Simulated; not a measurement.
Computed with DFT PBE, scalar-relativistic, plane waves, PAW. Several structures of Ti2WC3 were relaxed, and the powder pattern of one of them was computed from 10° to 70° in 2θ (λ = 1.5406 Å; lines under 1 % are left out).

Cu Kα1 powder pattern (kinematic, no thermal factors).
```csv
2θ (°),relative intensity
11.73,97
23.59,22
33.71,27
35.71,26
35.81,100
41.56,94
48.26,4
49.92,19
60.16,31
60.29,25
61.46,2
61.66,11
65.67,9
```

Question: Which structure gives it?
1.

```cif
data_structure
_symmetry_space_group_name_H-M 'P-6m2'
_symmetry_Int_Tables_number 187
_cell_length_a 2.9860
_cell_length_b 2.9860
_cell_length_c 8.3027
_cell_angle_alpha 90.000
_cell_angle_beta 90.000
_cell_angle_gamma 120.000
_cell_volume 64.11
loop_
_atom_site_label
_atom_site_type_symbol
_atom_site_symmetry_multiplicity
_atom_site_Wyckoff_symbol
_atom_site_fract_x
_atom_site_fract_y
_atom_site_fract_z
_atom_site_occupancy
Ti1 Ti 2 g 0.00000 0.00000 0.83682 1
W1 W 1 b 0.00000 0.00000 0.50000 1
C1 C 1 e 0.66667 0.33333 0.00000 1
C2 C 2 i 0.66667 0.33333 0.33786 1
```

2.

```cif
data_structure
_symmetry_space_group_name_H-M 'R32:H'
_symmetry_Int_Tables_number 155
_cell_length_a 5.1785
_cell_length_b 5.1785
_cell_length_c 8.2984
_cell_angle_alpha 90.000
_cell_angle_beta 90.000
_cell_angle_gamma 120.000
_cell_volume 192.72
loop_
_atom_site_label
_atom_site_type_symbol
_atom_site_symmetry_multiplicity
_atom_site_Wyckoff_symbol
_atom_site_fract_x
_atom_site_fract_y
_atom_site_fract_z
_atom_site_occupancy
Ti1 Ti 6 c 0.33333 0.66667 0.33513 1
W1 W 3 a 0.00000 0.00000 0.00000 1
C1 C 9 e 0.98382 0.66667 0.16667 1
```

3.

```cif
data_structure
_symmetry_space_group_name_H-M 'P-3m1'
_symmetry_Int_Tables_number 164
_cell_length_a 3.0677
_cell_length_b 3.0677
_cell_length_c 7.5374
_cell_angle_alpha 90.000
_cell_angle_beta 90.000
_cell_angle_gamma 120.000
_cell_volume 61.43
loop_
_atom_site_label
_atom_site_type_symbol
_atom_site_symmetry_multiplicity
_atom_site_Wyckoff_symbol
_atom_site_fract_x
_atom_site_fract_y
_atom_site_fract_z
_atom_site_occupancy
Ti1 Ti 2 d 0.33333 0.66667 0.66599 1
W1 W 1 a 0.00000 0.00000 0.00000 1
C1 C 2 d 0.66667 0.33333 0.83250 1
C2 C 1 b 0.00000 0.00000 0.50000 1
```

Answer: 3. Its strongest line, at 2θ = 35.81°, has d = λ/(2 sin θ) = 2.506 Å and is the (1 0 1) reflection of the conventional P-3m1 cell with a = 3.068 Å, c = 7.537 Å. The others have their strongest lines at 10.6° (1); 34.6° (2).

The cells needn't be stable.
